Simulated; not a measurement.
This input for AuCu3-type GdTl₃ was spoiled on purpose:

```yaml
crystal:
  lattice:
    - [4.6933240281, 0.0, 0.0]
    - [0.0, 4.6933240281, 0.0]
    - [0.0, 0.0, 4.6933240281]
  atoms:
    - { symbol: Gd, position: [0.0, 0.0, 0.0], spin: 7.0 }
    - { symbol: Tl, position: [0.0, 0.5, 0.5] }
    - { symbol: Tl, position: [0.5, 0.5, 0.0] }
    - { symbol: Tl, position: [0.5, 0.0, 0.5] }
basis:
  ecutwfc: 420
  ecutrho_ratio: 1
kpoints:
  mp_grid: { grid: [8, 8, 8] }
hamiltonian:
  xc: pbesol
scf:
  occupations: { method: gaussian, width: 0.05 }
  max_iter: 75
output:
  forces: true
  stress: true
magnetization:
  spin_polarized: true
```

Launched as:
```sh
dft run input.yaml --threads 4 --pin off --max-ram 4096MiB --backend cpu --events-out ev --progress --plain --runs-dir out
```

Q: What is wrong with it?

A: A density cutoff of only 1 times the waves' cutoff, where the density, a product of two waves, needs 4 times. Against the sound input: basis.ecutrho_ratio: 4 → 1 (the cap on iterations is only a precaution).

What the program printed:

```
Warning: basis.ecutrho_ratio = 1 (ecutrho = 420 eV) is below the records' recommended 1680 eV
```

```
SCF iter   1: F=—  HF=-43116.404668 eV  |F-HF|=—  |Δ(HF+E_count)|=         —  Δρ=1.86e-2 (↑1.32e-2 ↓1.86e-2)  dr2=1.06e0  dr2_m=7.83e-2  M=6.915 μB ∫|m|=7.067 μB  β_m=0.30  ethr=1.85e-3  ⟨swp⟩=1.0  Hψ=13477  notcnv=0
Mixer restart at iter 1: flushing history
SCF iter   2: F=—  HF=-43116.237314 eV  |F-HF|=—  |Δ(HF+E_count)|=   1.67e-1  Δρ=1.50e-2 (↑9.38e-3 ↓1.50e-2)  dr2=5.66e-1  dr2_m=5.43e-2  M=6.911 μB ∫|m|=7.077 μB  β_m=0.65  ethr=1.85e-3  ⟨swp⟩=1.0  Hψ=2730  notcnv=0
SCF iter   3: F=—  HF=-43116.186068 eV  |F-HF|=—  |Δ(HF+E_count)|=   5.12e-2  Δρ=4.37e-3 (↑3.12e-3 ↓4.37e-3)  dr2=2.73e-2  dr2_m=8.45e-3  M=6.929 μB ∫|m|=7.130 μB  β_m=0.82  ethr=9.92e-4  ⟨swp⟩=2.5  Hψ=5426  notcnv=0  defer=6
SCF iter   4: F=—  HF=-43116.199424 eV  |F-HF|=—  |Δ(HF+E_count)|=   1.34e-2  Δρ=2.84e-3 (↑2.35e-3 ↓2.84e-3)  dr2=3.16e-2  dr2_m=2.36e-4  M=6.990 μB ∫|m|=7.175 μB  β_m=0.66  ethr=4.79e-5  ⟨swp⟩=2.5  Hψ=5934  notcnv=0  defer=112
SCF iter   5: F=—  HF=-43116.189408 eV  |F-HF|=—  |Δ(HF+E_count)|=   1.00e-2  Δρ=7.95e-4 (↑5.41e-4 ↓7.95e-4)  dr2=1.66e-3  dr2_m=1.22e-4  M=6.997 μB ∫|m|=7.181 μB  β_m=0.83  ethr=4.79e-5  ⟨swp⟩=2.7  Hψ=5691  notcnv=0  defer=124
SCF iter   6: F=—  HF=-43116.189881 eV  |F-HF|=—  |Δ(HF+E_count)|=   4.73e-4  Δρ=1.74e-4 (↑1.52e-4 ↓1.74e-4)  dr2=1.09e-4  dr2_m=5.43e-6  M=7.017 μB ∫|m|=7.193 μB  β_m=0.91  ethr=2.92e-6  ⟨swp⟩=2.0  Hψ=5315  notcnv=0  defer=124
SCF iter   7: F=—  HF=-43116.189911 eV  |F-HF|=—  |Δ(HF+E_count)|=   3.01e-5  Δρ=6.19e-5 (↑6.19e-5 ↓5.94e-5)  dr2=3.73e-5  dr2_m=5.76e-7  M=7.019 μB ∫|m|=7.195 μB  β_m=0.96  ethr=1.92e-7  ⟨swp⟩=1.9  Hψ=4263  notcnv=0  defer=124
SCF iter   8: F=—  HF=-43116.190223 eV  |F-HF|=—  |Δ(HF+E_count)|=   3.12e-4  Δρ=2.38e-5 (↑2.32e-5 ↓2.38e-5)  dr2=3.77e-6  dr2_m=1.20e-7  M=7.020 μB ∫|m|=7.195 μB  β_m=0.98  ethr=6.55e-8  ⟨swp⟩=2.0  Hψ=4733  notcnv=0  defer=124
SCF iter   9: F=—  HF=-43116.190223 eV  |F-HF|=—  |Δ(HF+E_count)|=   2.72e-8  Δρ=5.41e-6 (↑4.22e-6 ↓5.41e-6)  dr2=1.05e-7  dr2_m=4.65e-9  M=7.021 μB ∫|m|=7.195 μB  β_m=0.99  ethr=6.61e-9  ⟨swp⟩=2.2  Hψ=4677  notcnv=0  defer=124
SCF iter  10: F=—  HF=-43116.190223 eV  |F-HF|=—  |Δ(HF+E_count)|=   3.28e-8  Δρ=1.90e-6 (↑1.21e-6 ↓1.90e-6)  dr2=6.62e-9  dr2_m=1.14e-9  M=7.021 μB ∫|m|=7.195 μB  β_m=0.99  ethr=1.84e-10  ⟨swp⟩=2.0  Hψ=4723  notcnv=0  defer=124
SCF iter  11: F=-43116.190223 eV  HF=-43116.190223 eV  |F-HF|=2.03e-8  |Δ(HF+E_count)|=   1.61e-8  Δρ=4.44e-6 (↑8.63e-7 ↓4.44e-6)  dr2=2.11e-8  dr2_m=4.92e-9  M=7.020 μB ∫|m|=7.195 μB  ethr=1.16e-11  ⟨swp⟩=1.4  Hψ=7784  notcnv=0
```

```
SCF 1 converged in 11 iterations: F = -43116.190223 eV  dr2 = 2.11e-8
SCF converged after 11 iterations
Magnetization: 7.0205 μB (32.0102 up, 24.9898 down)
Absolute magnetization: 7.1947 μB (∫|ρ↑−ρ↓|, with the PAW one-centre terms)
Per-site moments (μB) at R_I (Å): [(6.97893, 1.36896), (-0.00977, 1.36896), (-0.00977, 1.36896), (-0.00977, 1.36896)]
Free energy (F): -43116.190223 eV
E sigma→0 (E₀):  -43116.188004 eV
Entropy (-TS):   -0.004438 eV (-1.109 meV/atom)
Fermi energy:    12.822943 eV
--- Forces (eV/Å), atoms counted from 1 ---
  atom   1  Gd     0.00000000     0.00000000     0.00000000
  atom   2  Tl     0.00000000     0.00000000     0.00000000
  atom   3  Tl     0.00000000     0.00000000     0.00000000
  atom   4  Tl     0.00000000     0.00000000     0.00000000
--- Stress (GPa, compression-positive) ---
       -1.010700       0.000000       0.000000
        0.000000      -1.010700       0.000000
        0.000000       0.000000      -1.010700
  P = ⅓ Tr σ = -1.0107 GPa (-10.107 kbar)
settings of this run that can trade accuracy for cost: basis.ecutrho_ratio < 4. Do not mix this run's numbers with those of runs without the same settings; the input reference describes each key
```

The run converged all the same; its warnings (cutoff below recommended) point to the fault. Its energy lies 36 meV/atom from the sound one. It ran for 14 s on 4 threads of Arm Neoverse N1 (shared host), peak memory 0.56 GiB. The run before the change (PBEsol, 420 eV, 8×8×8 mesh) gave:

```tsv
run	P (GPa)	gap on the mesh (eV)	cell moment (μB)	largest force component (eV/Å)
sound	0.0	metal	6.99	0.000
spoiled	-1.0	metal	7.02	0.000
```

The two runs also differ in their start: the sound one had the moments 7.67, 0.00, 0.00, 0.00 μB typed, and went on from the state of an earlier run.

The start was a prototype's sites filled with these elements; the Crystallography Open Database holds the compound in this structure.

Of that run: Without a U the 4f levels of Gd lie too near the Fermi level, so their share of the states there, and what hangs on it, is overstated. Only parallel moments were tried, so the real magnetic order may be another.
